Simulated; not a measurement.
**GdAg (CsCl type): zero-pressure volume and bulk modulus with PBE + D3(BJ)**

One table from this session's results is given with a row withheld; the runs are named, their logs left out.

Program: an electronic-structure code. Level of theory: DFT PBE + D3(BJ) with U = 6 eV on Gd 4f, scalar-relativistic, plane waves, PAW. These are calculated values, not measurements.

1 further run of the same task is left out (set aside as unsound or not needed).

### Starting point

Symmetry: Pm-3m, No. 221, cubic system. Conventional cell: a = 3.660 Å, b = 3.660 Å, c = 3.660 Å, α = 90.00°, β = 90.00°, γ = 90.00°. Gd (site symmetry m-3m) has 8 Ag at 3.17 Å as nearest neighbours. Ag (site symmetry m-3m) is surrounded by 8 Gd at 3.17 Å.

Structure file:

```cif
data_structure
_symmetry_space_group_name_H-M 'P 1'
_symmetry_Int_Tables_number 1
_cell_length_a 3.6600
_cell_length_b 3.6600
_cell_length_c 3.6600
_cell_angle_alpha 90.000
_cell_angle_beta 90.000
_cell_angle_gamma 90.000
_cell_volume 49.03
loop_
_atom_site_label
_atom_site_type_symbol
_atom_site_fract_x
_atom_site_fract_y
_atom_site_fract_z
_atom_site_occupancy
Gd1 Gd 0.00000 0.00000 0.00000 1
Ag1 Ag 0.50000 0.50000 0.50000 1
```

At PBE+U (U_eff = 6 eV on Gd 4f), an earlier run found 1.19 GPa for this cell of 24.514 Å³/atom (8×8×8 mesh), a metal on this mesh, moments in the atoms' spheres Gd 7.14 μB.

The first run:

input.yaml reads:

```yaml
crystal:
  lattice:
    - [3.6599976112, 0.0, 0.0]
    - [0.0, 3.6599976112, 0.0]
    - [0.0, 0.0, 3.6599976112]
  atoms:
    - { symbol: Gd, position: [0.0, 0.0, 0.0], spin: 7.86 }
    - { symbol: Ag, position: [0.5, 0.5, 0.5] }
basis:
  ecutwfc: 420
  ecutrho_ratio: 4
kpoints:
  mp_grid: { grid: [8, 8, 8] }
hamiltonian:
  xc: pbe
  dispersion: d3bj
  hubbard: { sites: [{ species: Gd, l: f, u_eff: 6.0 }] }
scf:
  occupations: { method: gaussian, width: 0.05 }
  lower_state_search: "off"
output:
  forces: true
  stress: true
  eigenvalues: true
  populations: true
  hubbard: { sites: [{ species: Gd, l: f }] }
magnetization:
  spin_polarized: true
checkpoint:
  read: start.run
  write: ck
  compress: false
  write_wavefunctions: false
  write_every: 100000
```

start.run holds the state of a PBE+U run on this cell.

Command:

```
> dft run input.yaml --threads 4 --pin off --max-ram 6144MiB --backend cpu --events-out ev --progress --plain --runs-dir out
```

Among the steps run: At the given cell; Stepping to 24.166 Å³/atom; Stepping to 23.719 Å³/atom; Volume × 0.98 of the new zero; Volume × 1.02 of the new zero; Volume × 0.96 of the new zero; Volume × 1.04 of the new zero.

One of the session's tables, all rows but one given; the rest of the session is left out.

It belongs to the step «Energy and pressure against volume». 

```
volume (Å³/atom)  energy (meV/atom)  pressure (GPa)
          22.770               8.63            3.06
          23.245               2.08            1.45
          23.719               0.00            0.00
          24.193                  ?               ?
          24.668               7.72           -2.50
```

Q: Estimate the row for volume (Å³/atom) = 24.193 from the others.

Worked estimate for «energy (meV/atom)». A straight line through the neighbours (23.719, 0.00) and (24.668, 7.72) gives 0.00 + (7.72 − 0.00) × (24.193 − 23.719) / (24.668 − 23.719) = 3.86; a parabola fitted to 3 rows on both sides gives 1.87.

As computed: energy (meV/atom): 2.00; pressure (GPa): -1.32. In «energy (meV/atom)» the line misses by +1.86 and the parabola by -0.13.

Limits of these values: Warnings in the runs' records: filled band counts differ across k points, stability check not made.

Time and hardware: 8 of the runs behind this (inputs of 2 atoms) needed 1.9 to 4.1 s of wall time each (median 3.7 s), on 4 threads of Arm Neoverse V1. Of these: PBE+U single point, 3 s. The hosts were shared with other jobs. The program was a development build.
